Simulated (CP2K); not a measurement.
An input for CP2K 2026.2 (NaTmO2):

natmo2_scf.inp

```
&GLOBAL
  PROJECT natmo2_scf
  RUN_TYPE ENERGY_FORCE
  PRINT_LEVEL LOW
&END GLOBAL
&FORCE_EVAL
  METHOD QS
  STRESS_TENSOR ANALYTICAL
  &DFT
    BASIS_SET_FILE_NAME BASIS_MOLOPT
    BASIS_SET_FILE_NAME BASIS_MOLOPT_UCL
    POTENTIAL_FILE_NAME GTH_POTENTIALS
    UKS T
    MULTIPLICITY 3
    &MGRID
      CUTOFF 1300
      REL_CUTOFF 60
      NGRIDS 4
    &END MGRID
    &QS
      METHOD GPW
      EPS_DEFAULT 1.0E-10
    &END QS
    &KPOINTS
      SCHEME MONKHORST-PACK 7 7 7
      GAMMA_CENTERED T
      SYMMETRY T
      SYMMETRY_BACKEND SPGLIB
    &END KPOINTS
    &SCF
      SCF_GUESS ATOMIC
      EPS_SCF 1.0E-6
      MAX_SCF 150
      ADDED_MOS 19 21
      CHOLESKY OFF
      EPS_EIGVAL 1.0E-7
      &DIAGONALIZATION ON
        ALGORITHM STANDARD
      &END DIAGONALIZATION
      &MIXING ON
        METHOD BROYDEN_MIXING
        ALPHA 0.2
        BETA 1.5
        NBUFFER 10
      &END MIXING
      &SMEAR ON
        METHOD GAUSSIAN
        SIGMA [eV] 0.05
      &END SMEAR
    &END SCF
    &XC
      &XC_FUNCTIONAL
        &GGA_X_PBE
        &END GGA_X_PBE
        &GGA_C_PBE
        &END GGA_C_PBE
      &END XC_FUNCTIONAL
    &END XC
    &PRINT
      &KPOINTS ON
      &END KPOINTS
      &MULLIKEN ON
      &END MULLIKEN
      &MO ON
        ENERGIES T
        OCCUPATION_NUMBERS T
        &EACH
          QS_SCF 0
        &END EACH
        ADD_LAST NUMERIC
      &END MO
    &END PRINT
  &END DFT
  &SUBSYS
    &CELL
      ABC 6.2696567102 6.2696567102 6.2696567111
      ALPHA_BETA_GAMMA 30.4363386927 30.4363386930 30.4363387318
      PERIODIC XYZ
    &END CELL
    &COORD
      SCALED
      Na  0.5000000000 0.5000000000 0.5000000000
      Tm  0.0000000000 0.0000000000 0.0000000000
      O   0.2667000000 0.2667000000 0.2667000000
      O   0.7333000000 0.7333000000 0.7333000000
    &END COORD
    &KIND Na
      BASIS_SET DZVP-MOLOPT-SR-GTH-q9
      POTENTIAL GTH-PBE-q9
    &END KIND
    &KIND Tm
      BASIS_SET DZVP-MOLOPT-SR-GTH-q23
      POTENTIAL GTH-PBE-q23
      MAGNETIZATION 2.0
    &END KIND
    &KIND O
      BASIS_SET DZVP-MOLOPT-SR-GTH-q6
      POTENTIAL GTH-PBE-q6
    &END KIND
    &PRINT
      &ATOMIC_COORDINATES ON
      &END ATOMIC_COORDINATES
      &CELL ON
      &END CELL
    &END PRINT
  &END SUBSYS
  &PRINT
    &FORCES ON
    &END FORCES
    &STRESS_TENSOR ON
    &END STRESS_TENSOR
  &END PRINT
&END FORCE_EVAL
```

Potentials or basis: GTH_POTENTIALS Na GTH-PBE-q9, Tm GTH-PBE-q23, O GTH-PBE-q6; DZVP-MOLOPT-SR-GTH basis.

Launch:

```sh
$ OMP_NUM_THREADS=2 cp2k.psmp -i natmo2_scf.inp -o natmo2_scf.out
```

**Question.** Does this run start?

**Answer.** The run stopped without a result. It printed:

natmo2_scf.out:

```text

 CP2K| version string:                                       CP2K version 2026.2
 CP2K| Input file name                                            natmo2_scf.inp

 GLOBAL| Force Environment number                                              1
 GLOBAL| Basis set file name                                        BASIS_MOLOPT
 GLOBAL| Potential file name                                      GTH_POTENTIALS
 GLOBAL| MM Potential file name                                     MM_POTENTIAL
 GLOBAL| Coordinate file name                                      __STD_INPUT__
 GLOBAL| Method name                                                        CP2K
[... 36 lines left out ...]
 *******************************************************************************
 *   ___                                                                       *
 *  /   \                                                                      *
 * [ABORT]                                                                     *
 *  \___/        Magnetization value cannot be imposed for this atom type      *
 *    |                                                                        *
 *  O/|                                                                        *
 * /| |                                                                        *
 * / \                                                    qs_kind_types.F:3524 *
 *******************************************************************************

 ===== Routine Calling Stack =====

            1 CP2K
```

Cost: the PBE single point behind this (4 atoms in its input) lasted 1 s of wall time on 2 threads of AMD EPYC 7B13 (Zen 3). The host was shared with other jobs, which can slow a run.
